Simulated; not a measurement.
## TmCu: zone-centre modes

Theory: DFT PBE, scalar-relativistic, plane waves, PAW, and for the lanthanide a 4f-in-core norm-conserving potential. Settings: 690 eV plane-wave cutoff, Γ-centred 16×16×16 mesh, Fermi-Dirac smearing of 0.15 eV. No spin polarisation. Phonons by linear response, acoustic sum rule imposed.

The cell, relaxed at this level:
```xyz
2
Lattice="3.4119 0.0000 0.0000 0.0000 3.4119 0.0000 0.0000 0.0000 3.4119" Properties=species:S:1:pos:R:3 pbc="T T T"
Tm    0.0000    0.0000    0.0000
Cu    1.7059    1.7059    1.7059
```

It was reached by relaxing an invented guess, and it needn't be the stable form of this composition. In a metal, frequencies depend on the k mesh and the smearing, soft modes most.

(1) Is this structure stable against zone-centre distortions?

(2) List the optical modes at Γ (i marks imaginary ones).

Answers

(1) Yes, at Γ: no optical mode is imaginary. Strains and other wave vectors aren't tested by this run.

(2)
| frequency (THz) | degeneracy |
| --- | --- |
| 4.19 | 3 |

The lanthanide is trivalent by construction, without f bands, f moments or other valences.

The PBE phonon run behind this took 6.2 min of wall time on one thread of Intel Xeon at 2.5 GHz (Skylake/Cascade Lake), with a peak memory of 1.7 GiB. The command was `dft run input.yaml --threads 1 --pin off --max-ram 2560MiB --backend cpu --events-out ev --progress --plain --runs-dir out`. The host was shared, and the program was a development build.
